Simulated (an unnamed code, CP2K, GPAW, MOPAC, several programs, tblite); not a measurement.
# MgTe: cheap methods against density-functional theory, part 3 of 3

Aim: run MgTe through methods of unlike cost and see what each gets.

Several programs; a static lattice, no spin polarisation. Earlier steps stand in the parts before.

### Step 6. GLLB-SC (model potential, GPAW 26.7.0)

GLLB-SC adds a derivative discontinuity to the Kohn-Sham gap; it has no energy to relax with.

The input, run.py:

```python
import json
from ase import Atoms
from gpaw import GPAW, PW, FermiDirac

atoms = Atoms(['Mg', 'Mg', 'Te', 'Te'],
              cell=[[4.577636, 0.0, -0.0], [-2.288818, 3.964349, 0.0], [-0.0, -0.0, 7.455089]],
              scaled_positions=[[0.333333, 0.666667, -0.000608], [0.666667, 0.333333, 0.499392], [0.333333, 0.666667, 0.375608], [0.666667, 0.333333, 0.875608]],
              pbc=True)
calc = GPAW(mode=PW(400), xc='GLLBSC', kpts={'size': (6, 6, 2), 'gamma': True},
            occupations=FermiDirac(0.02), maxiter=100, legacy_gpaw=True, txt='gpaw.txt')
atoms.calc = calc
res = {'energy': atoms.get_potential_energy(force_consistent=True)}
res['electrons'] = calc.get_number_of_electrons()
res['k'] = calc.get_ibz_k_points().tolist()
res['levels'] = [calc.get_eigenvalues(kpt=i).tolist() for i in range(len(res['k']))]
points = [[0.0, 0.0, 0.0], [0.5, 0.0, 0.0], [0.333333, 0.333333, 0.0], [0.0, 0.0, 0.5], [0.5, 0.0, 0.5], [0.333333, 0.333333, 0.5], [-0.010417, 0.005208, 0.0]]
bands = calc.fixed_density(kpts=points, symmetry='off', nbands=round(res['electrons']) // 2 + 6, convergence={'bands': -2}, txt='bands.txt')
res['points'] = [bands.get_eigenvalues(kpt=i).tolist() for i in range(len(points))]
homo, lumo = bands.get_homo_lumo()
potential = calc.hamiltonian.xc.response.calculate_discontinuity_potential(homo, lumo)
res['discontinuity'] = bands.hamiltonian.xc.response.calculate_discontinuity(potential)
json.dump(res, open('results.json', 'w'))
print('free energy (eV):', round(res['energy'], 5))
```

On the command line:

```console
> python run.py
```

The log of the run:

```text
___ ___ ___ _ _ _
 |   |   |_  | | | |
 | | | | | . | | | |
 |__ |  _|___|_____|  26.7.0
 |___|_|

OpenMP: False

Versions:

Paths:

Git-hashes:

OMP_NUM_THREADS: 1

Input parameters:
  kpts: {gamma: True,
         size: (6, 6, 2)}
  maxiter: 100
  mode: {ecut: 400.0,
         name: pw}
  occupations: {fixmagmom: False,
                name: fermi-dirac,
                width: 0.02}
  xc: GLLBSC

System changes: positions, numbers, cell, pbc, initial_charges, initial_magmoms

Initialize ...

species:
  Mg:
    name:    Magnesium
    id:
    Z:       12.0
    valence: 10
    core:    2
    charge:  0.0  # [|e|]
    compensation charges:
      type: gauss
      rc: 0.33  # [Å]
      lmax: 2
    cutoffs:
      filter: 1.86  # [Å]
      core: 0.54  # [Å]
    projectors
    | kind |    occ | energy [eV] | rcut [Å] |
    |------|--------|-------------|----------|
    |   2s |  2.000 |     -81.998 |    1.090 |
    |   3s |  2.000 |      -6.877 |    1.090 |
    |   2p |  6.000 |     -48.239 |    1.085 |
    |   3p |  0.000 |      -3.605 |    1.085 |
    |    d |        |       0.000 |    1.037 |

    Using partial waves for Mg as LCAO basis

  Te:
    name:    Tellurium
    id:
    Z:       52.0
    valence: 6
    core:    46
    charge:  0.0  # [|e|]
    compensation charges:
      type: gauss
      rc: 0.36  # [Å]
      lmax: 2
    cutoffs:
      filter: 2.09  # [Å]
      core: 3.17  # [Å]
    projectors
    | kind |    occ | energy [eV] | rcut [Å] |
    |------|--------|-------------|----------|
    |   5s |  2.000 |     -17.259 |    1.180 |
    |   5p |  4.000 |      -8.515 |    1.196 |
    |    s |        |       9.952 |    1.180 |
    |    p |        |      18.697 |    1.196 |
    |    d |        |       0.000 |    1.238 |

    Using partial waves for Te as LCAO basis

Reference energy: -380297.741924  # eV

Spin-paired calculation

Convergence criteria:
 Maximum [total energy] change in last 3 cyles: 0.0005 eV / valence electron
 Maximum integral of absolute [dens]ity change: 0.0001 electrons / valence electron
 Maximum integral of absolute [eigenst]ate change: 4e-08 eV^2 / valence electron
 Maximum number of scf [iter]ations: 100
 (Square brackets indicate name in SCF output, whereas a 'c' in
 the SCF output indicates the quantity has converged.)

Symmetries present (total): 1

  ( 1  0  0)
  ( 0  1  0)
  ( 0  0  1)

72 k-points: 6 x 6 x 2 Monkhorst-Pack grid + [1/12,1/12,1/4]
40 k-points in the irreducible part of the Brillouin zone
       k-points in crystal coordinates                weights
   0:     0.00000000    0.00000000    0.00000000          1/72
   1:     0.00000000    0.00000000    0.50000000          1/72
   2:     0.00000000    0.16666667    0.00000000          2/72
   3:     0.00000000    0.16666667    0.50000000          2/72
   4:     0.00000000    0.33333333    0.00000000          2/72
   5:     0.00000000    0.33333333    0.50000000          2/72
   6:     0.00000000    0.50000000    0.00000000          1/72
   7:     0.00000000    0.50000000    0.50000000          1/72
   8:     0.16666667   -0.33333333    0.00000000          2/72
   9:     0.16666667   -0.33333333    0.50000000          2/72
          ...
  39:     0.50000000    0.50000000    0.50000000          1/72

Wave functions: Plane wave expansion
  Cutoff energy: 400.000 eV
  Number of coefficients (min, max): 2430, 2491
  Pulay-stress correction: 0.000000 eV/Ang^3 (de/decut=0.000000)
  Using FFTW library
  ScaLapack parameters: grid=1x1, blocksize=None
  Wavefunction extrapolation:
    Improved wavefunction reuse through dual PAW basis

Occupation numbers: Fermi-Dirac:
  width: 0.0200  # eV

Eigensolver
   Davidson(niter=2)

Densities:
  Coarse grid: 24*24*35 grid
  Fine grid: 48*48*70 grid
  Total Charge: 0.000000

Density mixing:
  Method: separate
  Backend: msr1
  Linear mixing parameter: 0.05
  old densities: 10
  Width of damping distribution: 1.1
  Damping of long wavelength oscillations: 20

Hamiltonian:
  XC and Coulomb potentials evaluated on a 48*48*70 grid
  Using the GLLBSC Exchange-Correlation functional
  External potential:
    NoExternalPotential

XC parameters: GLLBSC functional being used consists of
  -----------------------------------------------------------------------
  | Weight | Module     | Description                                   |
  -----------------------------------------------------------------------
  |  1.000 | SCREENING  | GGA_X_PBE_SOL with 2 nearest neighbor stencil |
  |  1.000 | RESPONSE   | eps=0.0500 eV                                 |
  |  1.000 | XC         | GGA_C_PBE_SOL with 2 nearest neighbor stencil |
  -----------------------------------------------------------------------

Total number of cores used: 1

Number of atoms: 4
Number of atomic orbitals: 24
Number of bands in calculation: 24
Number of valence electrons: 32
Bands to converge: occupied

... initialized

Initializing position-dependent things.

Density initialized from atomic densities
Creating initial wave functions:
  24 bands from LCAO basis set

            Te

        Te  Mg

        Mg

Atomic positions and initial magnetic moments

Positions:
   0 Mg    -0.000002    2.642901   -0.004533    ( 0.0000,  0.0000,  0.0000)
   1 Mg     2.288820    1.321448    3.723012    ( 0.0000,  0.0000,  0.0000)
   2 Te    -0.000002    2.642901    2.800191    ( 0.0000,  0.0000,  0.0000)
   3 Te     2.288820    1.321448    6.527736    ( 0.0000,  0.0000,  0.0000)

Unit cell:
           periodic     x           y           z      points  spacing
  1. axis:    yes    4.577636    0.000000   -0.000000    24     0.1652
  2. axis:    yes   -2.288818    3.964349    0.000000    24     0.1652
  3. axis:    yes   -0.000000   -0.000000    7.455089    35     0.2130

  Lengths:   4.577636   4.577636   7.455089
  Angles:   90.000000  90.000000 120.000000

Effective grid spacing dv^(1/3) = 0.1886

iter:   1   -14.740929
iter:   2   -16.412543   -0.75  -1.24
iter:   3   -16.522381   -1.56  -1.16
iter:   4   -15.714493   -1.86  -1.05
iter:   5   -14.905643   -1.95  -1.18
iter:   6   -14.499623   -2.43  -1.43
iter:   7   -14.362096   -2.31  -1.77
iter:   8   -14.405882   -2.76  -1.94
iter:   9   -14.369591   -3.37  -1.86
iter:  10   -14.390653   -3.19  -1.92
iter:  11   -14.393702   -4.04  -2.20
iter:  12   -14.389978c  -3.94  -2.22
iter:  13   -14.381861c  -3.89  -2.22
iter:  14   -14.367080   -5.45  -2.18
iter:  15   -14.347562   -5.70  -2.19
iter:  16   -14.372676   -5.73  -2.21
iter:  17   -14.450762   -4.51  -2.25
iter:  18   -14.533931   -4.64  -2.49
iter:  19   -14.571076   -4.95  -2.69
iter:  20   -14.564737   -5.45  -3.44
iter:  21   -14.569416c  -6.02  -3.89
iter:  22   -14.569743c  -6.67  -4.25c
iter:  23   -14.570557c  -7.14  -4.50c
iter:  24   -14.571847c  -7.80c -4.69c

Converged after 24 iterations.

Dipole moment: (-0.000002, 0.000001, 5.107543) |e|*Ang

Energy contributions relative to reference atoms: (reference = -380297.741924)

Kinetic:        +48.054726
Potential:      -41.250999
External:        +0.000000
XC:             -19.576677
Entropy (-ST):   -0.000000
Local:           -1.798896
SIC:             +0.000000
--------------------------
Free energy:    -14.571847
Extrapolated:   -14.571847

GLLBSC response reference energy: 0.94485 eV (from HOMO)

Showing only first 2 kpts
 Kpt  Band  Eigenvalues  Occupancy
  0    14      0.94166    2.00000
  0    15      0.94489    2.00000
  0    16      4.04517    0.00000
  0    17      4.49175    0.00000

  1    14      0.70248    2.00000
  1    15      0.70249    2.00000
  1    16      4.95791    0.00000
  1    17      4.95793    0.00000

Fermi level: 1.59337

Gap: 3.100 eV
Transition (v -> c):
  (s=0, k=0, n=15, [0.00, 0.00, 0.00]) -> (s=0, k=0, n=16, [0.00, 0.00, 0.00])
No difference between direct/indirect transitions

free energy (eV): -14.57185
```

Kohn-Sham gap 3.10 eV; with the derivative discontinuity of 1.43 eV the gap is 4.53 eV.

### Step 7. PBE (plane waves, the unnamed code)

The input, input.yaml:

```yaml
crystal:
  lattice:
    - [4.5776356442, 0.0, 0.0]
    - [-2.2888178221, 3.9643487572, 0.0]
    - [0.0, 0.0, 7.4550892655]
  atoms:
    - { symbol: Mg, position: [0.3333333333, 0.6666666667, -0.0006080517] }
    - { symbol: Mg, position: [0.6666666667, 0.3333333333, 0.4993919483] }
    - { symbol: Te, position: [0.3333333333, 0.6666666667, 0.3756080517] }
    - { symbol: Te, position: [0.6666666667, 0.3333333333, 0.8756080517] }
kpoints:
  mp_grid: { grid: [6, 6, 4] }
  band_path:
    path:
      - [0.0, 0.0, 0.0]
      - [0.5, 0.0, 0.0]
      - [0.3333333333, 0.3333333333, 0.0]
      - [0.0, 0.0, 0.5]
      - [0.5, 0.0, 0.5]
      - [0.3333333333, 0.3333333333, 0.5]
      - [-0.010417, 0.005208, 0.0]
    npoints: 1
hamiltonian:
  xc: pbe
scf:
  occupations: { method: fixed }
  n_extra_bands: 5
output:
  forces: true
  stress: true
  eigenvalues: true
```

On the command line:

```console
> dft run input.yaml --threads 2 --pin off --max-ram 2764MiB --backend cpu --events-out ev --progress --plain --runs-dir out
```

The log of the run:

```text
Warning: RAYON_NUM_THREADS=2 ignored (pool sized by the plan → 2); use --threads N
scf.n_extra_bands = 5 over 26 filled bands (N_el = 52.0): the run solves 31 bands
[... 9 set-up lines as earlier in the session ...]
Crystal: 4 atoms, lattice volume = 135.290 Å³
Basis set: ecut = 420 eV, 2647 PW (Γ), exchange–correlation on 64×64×100 points (8 copies of the dense FFT grid, shifted against one another)
Bands: 31, of which v1, the nominal top of the filled ones, is band 26 counted from 1 (25 counted from 0)
[... 2 set-up lines as earlier in the session ...]
k-points: 21 of 144 (time reversal used)
[... 8 set-up lines as earlier in the session ...]
SCF iter   1: F=—  HF=-17811.047533 eV  |F-HF|=—  |Δ(HF+E_count)|=         —  Δρ=8.18e-4  dr2=1.81e-3  ethr=1.77e-3  ⟨swp⟩=5.0  Hψ=2527  notcnv=0  defer=58
preconditioner: auto → Resta (q_TF=auto, 2.326 Å⁻¹)  ε∞=3.4  [insulator: Δε(μ)=2.450 eV  Ē_g=8.276 eV  n_scr=34 (ndim 8)  ℏωp=12.8 eV  f_vac=0.110  ε∞_Penn≈3.4]
SCF iter   2: F=—  HF=-17811.044538 eV  |F-HF|=—  |Δ(HF+E_count)|=   2.99e-3  Δρ=5.17e-4  dr2=7.81e-4  ethr=3.49e-6  ⟨swp⟩=2.5  Hψ=1280  notcnv=0  defer=61
SCF iter   3: F=—  HF=-17811.044462 eV  |F-HF|=—  |Δ(HF+E_count)|=   7.62e-5  Δρ=2.46e-4  dr2=6.23e-5  ethr=1.50e-6  ⟨swp⟩=2.0  Hψ=1178  notcnv=0  defer=61
SCF iter   4: F=—  HF=-17811.044414 eV  |F-HF|=—  |Δ(HF+E_count)|=   4.83e-5  Δρ=1.06e-4  dr2=1.47e-5  ethr=1.20e-7  ⟨swp⟩=2.0  Hψ=1131  notcnv=0  defer=52
SCF iter   5: F=—  HF=-17811.044414 eV  |F-HF|=—  |Δ(HF+E_count)|=   6.39e-7  Δρ=2.36e-5  dr2=8.13e-7  ethr=2.82e-8  ⟨swp⟩=2.0  Hψ=1176  notcnv=0  defer=61
SCF iter   6: F=—  HF=-17811.044415 eV  |F-HF|=—  |Δ(HF+E_count)|=   5.09e-7  Δρ=1.06e-5  dr2=1.47e-7  ethr=1.56e-9  ⟨swp⟩=2.0  Hψ=1134  notcnv=0  defer=61
SCF iter   7: F=-17811.044415 eV  HF=-17811.044415 eV  |F-HF|=1.34e-9  |Δ(HF+E_count)|=   4.14e-8  Δρ=1.46e-6  dr2=3.56e-9  ethr=1.92e-10  ⟨swp⟩=12.5  Hψ=3606  notcnv=0
SCF 1 converged in 7 iterations: F = -17811.044415 eV  dr2 = 3.56e-9
NSCF: frozen V_eff on 7 k-points
SCF converged after 7 iterations
Free energy (F): -17811.044415 eV
Harris-Foulkes:  -17811.044415 eV  (|F-HF|=1.34e-9)
Internal energy: -17811.044415 eV  (E = F + TS)
E sigma→0 (E₀):  -17811.044415 eV
Fermi energy:    4.304846 eV
--- Per-component energies (eV) ---
  E_band       = -1337.262011
  E_kinetic    = 512.671400
  E_local      = -6637.318328  (includes V_loc(G=0)·N_el)
  E_nonlocal   = -428.225262
  E_hartree    = 3159.190691
  E_xc         = -306.451601
  E_vxc        = -282.985513  (∫ρ·V_xc dr)
  E_paw        = -9911.607648  (= ΣΔE_a)
  E_vpaw       = -819.783574  (= ΣTr[D̂ρ^β])
  E_aug_tail   = -0.000355  (compensation charges beyond the density's cutoff)
  E_ewald      = -4199.303311
  E_smearing   = -0.000000  (= −TS)
  E_closure    = 0.000000  (closes the sum)
  Σ components = -17811.044415   (vs F -17811.044415, Δ=0.00e0)
--- Forces (eV/Å), atoms counted from 1 ---
  atom   1  Mg     0.00000000    -0.00000000    -0.00224144
  atom   2  Mg     0.00000000     0.00000000    -0.00224144
  atom   3  Te    -0.00000000     0.00000000     0.00225244
  atom   4  Te    -0.00000000    -0.00000000     0.00225244
  max |Σ_I F_I| component: 2.20e-5 eV/Å
--- Stress (GPa, compression-positive) ---
        0.696586       0.000000      -0.000000
       -0.000000       0.696586       0.000000
       -0.000000       0.000000       0.670147
  P = ⅓ Tr σ = 0.6878 GPa (6.878 kbar)
--- Band table (eV; the first three rows and the last of 21) ---
[... 4 lines left out ...]
```

Wall time 5.4 s (2 threads of Arm Neoverse V1, shared host); peak memory 0.36 GiB.

Gap 2.46 eV; pressure 0.7 GPa.

An earlier relaxation at this level, not shown, gives 34.48 Å³ an atom.

Further single points at scaled volumes (its own cell, shape and fractional coordinates held; logs not shown):

```tsv
volume (Å³/atom)	energy (meV/atom, from the lowest)
32.41	14.7
33.45	3.5
34.48	0.0
35.51	3.1
36.55	11.8
```

A third-order Birch-Murnaghan fit gives V₀ = 34.49 Å³ an atom and B₀ = 34 GPa, with shape and fractional coordinates held.

### Step 8. r2SCAN (plane waves, the unnamed code)

Edit input.yaml of step 7 so:

```diff
@@ -23,3 +23,3 @@
 hamiltonian:
-  xc: pbe
+  xc: r2scan
 scf:
```

On the command line:

```console
> dft run input.yaml --threads 2 --pin off --max-ram 2764MiB --backend cpu --events-out ev --progress --plain --runs-dir out
```

The log of the run, shortened:

```text
Warning: RAYON_NUM_THREADS=2 ignored (pool sized by the plan → 2); use --threads N
scf.n_extra_bands = 5 over 26 filled bands (N_el = 52.0): the run solves 31 bands
[...]
[... 1 set-up line as earlier in the session ...]
Pseudopotential: Mg, paw, valence charge 10, recommended cutoff 500 eV (meta_gga), Mg.paw
Pseudopotential: Te, paw, valence charge 16, recommended cutoff 500 eV (meta_gga), Te.paw
Functional definition: r2SCAN
[...]
Crystal: 4 atoms, lattice volume = 135.290 Å³
[...]
--- Forces (eV/Å), atoms counted from 1 ---
  atom   1  Mg     0.00000000    -0.00000000    -0.00016917
  atom   2  Mg    -0.00000000     0.00000000    -0.00016917
  atom   3  Te     0.00000000     0.00000000     0.00016887
  atom   4  Te    -0.00000000    -0.00000000     0.00016887
[...]
--- Stress (GPa, compression-positive) ---
       -0.011383       0.000000      -0.000000
        0.000000      -0.011383       0.000000
       -0.000000       0.000000      -0.006421
  P = ⅓ Tr σ = -0.0097 GPa (-0.097 kbar)
--- Band table (eV; the first three rows and the last of 21) ---
[...]
```

It took 10 s on 2 threads of Arm Neoverse V1, shared host; peak memory 0.66 GiB.

Gap 3.16 eV; pressure 0.0 GPa.

An earlier relaxation at this level, not shown, gives 33.82 Å³ an atom.

Further single points at scaled volumes (its own cell, shape and fractional coordinates held; logs not shown):

```tsv
volume (Å³/atom)	energy (meV/atom, from the lowest)
31.79	15.6
32.81	3.7
33.82	0.0
34.84	3.4
35.85	13.0
```

A third-order Birch-Murnaghan fit gives V₀ = 33.81 Å³ an atom and B₀ = 37 GPa, with shape and fractional coordinates held.

### Step 9. The ladder

Run the same way but not shown above: PM7, GFN1-xTB (tblite), GFN2-xTB (tblite), PBE/single-zeta.

Gap and time are those of the single point on the reference cell; the volume comes from each method's relaxation, or else from its energy curve; the modulus is at fixed shape. Times are rough (shared host). GLLB-SC's gap includes its derivative discontinuity.

```tsv
method	kind	gap (eV)	volume (Å³/atom)	B₀ (GPa)	atoms computed	CPU time
PM6	semi-empirical	–	–	–	72	–
PM7	semi-empirical	–	–	–	72	–
GFN1-xTB (tblite)	tight binding	1.35	–	–	72	–
GFN2-xTB (tblite)	tight binding	1.38	35.23	30	72	–
PBE/DZVP	small basis	2.27	–	–	4	–
PBE/single-zeta	small basis	2.26	–	–	4	–
PBE/SZV	small basis	1.68	–	–	4	–
coarse PBE	low cutoff and mesh	2.44	–	–	4	2.2 s
GLLB-SC	model potential	4.53	–	–	4	–
PBE	plane waves	2.46	34.48	34	4	11 s
r2SCAN	plane waves	3.16	33.82	37	4	20 s
```

### Step 10. What came out

What follows sums up all 3 parts.

```
                                      quantity                                                value
                                        r2SCAN                gap 3.16 eV, 33.82 Å³/atom, B₀ 37 GPa
gap: nearest and farthest of the other methods  coarse PBE (-0.72 eV), GFN1-xTB (tblite) (-1.81 eV)
```

In words: Among the 7 methods compared for the gap (full PBE left aside), coarse PBE is nearest to r2SCAN and GFN1-xTB (tblite) farthest. A minimal basis or a coarse cutoff and mesh shifts results by its own error, so closeness to r2SCAN can be chance. Cluster runs see only the k-points that fold onto the zone centre, so their gaps can miss the band edges. GLLB-SC is compared with its derivative discontinuity added. PM7, PM6 ended in an unphysical state and are left out of the comparison. No volume is given for GFN1-xTB (tblite), PBE/DZVP, PBE/single-zeta, PBE/SZV, coarse PBE, which can hide a larger miss. r2SCAN is a yardstick, not the truth: it usually gives gaps below the measured ones. Spin-orbit coupling is left out throughout.
